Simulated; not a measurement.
# Is this MgZn3O4 stable against decomposition?

Theory: DFT PBE, scalar-relativistic, plane waves, PAW. All cells share a 420 eV cutoff and Γ-centred k meshes spaced at most about 0.3 Å⁻¹ (2π included). No spin polarisation.

Formation energies are uncorrected and refer to the elements' standard structures at the same level (O₂ as a molecule).

Temperature and zero-point effects are left out.

The competitors are the elements and 18 reference phases of this chemical system (from databases or known types, among them Mg15Zn, Mg2Zn, Mg2Zn11, Mg2ZnO3, Mg3Zn, Mg3ZnO4, Mg5Zn, MgO), relaxed at the same level; some compounds that the Crystallography Open Database lists (Mg21Zn25, Mg4Zn7) aren't among them, so the margin is a lower bound.

The candidate was reached from: Mg and Zn ordered on zinc blende sites.

```yaml
crystal:
  lattice:
    - [4.61300, 0.00000, 0.00000]
    - [0.00000, 4.61300, 0.00000]
    - [0.00000, 0.00000, 4.61300]
  atoms:
    - { symbol: Mg, position: [0.00000, 0.00000, 0.00000] }
    - { symbol: Zn, position: [0.50000, 0.00000, 0.50000] }
    - { symbol: Zn, position: [0.50000, 0.50000, 0.00000] }
    - { symbol: Zn, position: [0.00000, 0.50000, 0.50000] }
    - { symbol: O, position: [0.24832, 0.75168, 0.75168] }
    - { symbol: O, position: [0.24832, 0.24832, 0.24832] }
    - { symbol: O, position: [0.75168, 0.75168, 0.24832] }
    - { symbol: O, position: [0.75168, 0.24832, 0.75168] }
```

The lowest competing mixture at this composition:

```
phase       space group             source  share of atoms  ΔE_f (eV/atom)
  MgO   Fm-3m (No. 225)  Materials Project          0.2500          -2.685
  ZnO  P6_3mc (No. 186)  Materials Project          0.7500          -1.424
```

Question: What are the hull's energy here, the candidate's formation energy and its margin?

Answer: The hull lies at -1.739 eV/atom, the weighted sum of the last column. The candidate has -1.718 eV/atom, which is at least 21 meV/atom above it. The candidate matches no cell in the subsets of the Crystallography Open Database and the Materials Project at hand. Checks: no imaginary mode on a 2×2×2 q mesh.
